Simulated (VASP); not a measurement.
System: FeF2, 6 atoms in the cell.

```yaml
crystal:
  lattice:
    - [4.70000, 0.00000, 0.00000]
    - [0.00000, 4.70000, 0.00000]
    - [0.00000, 0.00000, 3.31000]
  atoms:
    - { symbol: Fe, position: [0.00000, 0.00000, 0.00000] }
    - { symbol: Fe, position: [0.50000, 0.50000, 0.50000] }
    - { symbol: F, position: [0.30000, 0.30000, 0.00000] }
    - { symbol: F, position: [0.70000, 0.70000, 0.00000] }
    - { symbol: F, position: [0.80000, 0.20000, 0.50000] }
    - { symbol: F, position: [0.20000, 0.80000, 0.50000] }
```
Lattice in Å, positions in fractions of it.

All numbers below come from r²SCAN, plane waves, standard recommended PAW potentials in VASP 6.6.1.

Cutoff 520 eV; orbitals from an earlier step on the same cell; potentials Fe_pv F; PREC = Accurate; k-mesh 4×4×6 Γ-centred; Fermi–Dirac smearing of 0.05 eV; starting moments Fe1 4, Fe2 -4 μB.

**Question.** How large is the gap on this mesh, is it direct, and where do the band edges lie (fractions of the reciprocal vectors of this cell)?

**Answer.** 1.22 eV, direct at (0.500, 0.500, 0.500).

**Question.** List the levels near the gap for spin up at (0.000, 0.000, 0.000), (0.500, 0.000, 0.000), (0.500, 0.500, 0.000), (0.500, 0.000, 0.167), (0.500, 0.500, 0.500), in eV from the top of the valence band (v1 is the highest filled band, c1 the lowest empty one).

**Answer.** 
```json
{"k": "(0.000, 0.000, 0.000)", "v4": "-2.99", "v3": "-2.48", "v2": "-2.20", "v1": "-0.28", "c1": "1.35", "c2": "1.61", "c3": "1.70"}
{"k": "(0.500, 0.000, 0.000)", "v4": "-2.73", "v3": "-2.25", "v2": "-2.12", "v1": "-0.27", "c1": "1.28", "c2": "1.63", "c3": "2.03"}
{"k": "(0.500, 0.500, 0.000)", "v4": "-3.20", "v3": "-2.44", "v2": "-2.20", "v1": "-0.20", "c1": "1.35", "c2": "1.62", "c3": "1.66"}
{"k": "(0.500, 0.000, 0.167)", "v4": "-2.55", "v3": "-2.35", "v2": "-2.34", "v1": "-0.18", "c1": "1.27", "c2": "1.59", "c3": "2.12"}
{"k": "(0.500, 0.500, 0.500)", "v4": "-2.71", "v3": "-2.66", "v2": "-2.20", "v1": "0.00", "c1": "1.22", "c2": "1.44", "c3": "2.19"}
```

**Question.** List the levels near the gap for spin down at (0.000, 0.000, 0.000), (0.500, 0.000, 0.000), (0.500, 0.500, 0.000), (0.500, 0.000, 0.167), (0.500, 0.500, 0.500), in eV from the top of the valence band (v1 is the highest filled band, c1 the lowest empty one).

**Answer.** 
| k | v4 | v3 | v2 | v1 | c1 | c2 | c3 |
| --- | --- | --- | --- | --- | --- | --- | --- |
| (0.000, 0.000, 0.000) | -2.99 | -2.48 | -2.20 | -0.28 | 1.35 | 1.61 | 1.70 |
| (0.500, 0.000, 0.000) | -2.73 | -2.25 | -2.12 | -0.27 | 1.28 | 1.63 | 2.03 |
| (0.500, 0.500, 0.000) | -3.20 | -2.44 | -2.20 | -0.20 | 1.35 | 1.62 | 1.66 |
| (0.500, 0.000, 0.167) | -2.55 | -2.35 | -2.34 | -0.18 | 1.27 | 1.59 | 2.12 |
| (0.500, 0.500, 0.500) | -2.71 | -2.66 | -2.20 | 0.00 | 1.22 | 1.44 | 2.19 |

A gap read on the mesh is an upper bound of this method's gap, since the mesh can miss a band edge. The k-mesh is modest, so these values aren't fully converged in k. One magnetic order was tried; another may lie lower. Potentials made with PBE were used with another functional. Semilocal functionals give gaps that mostly lie well below measured ones.

The VASP run behind this (6 atoms in its input) took 1.8 min on one MPI rank (processor not recorded). The command was `vasp_std`. The host was shared with other jobs.
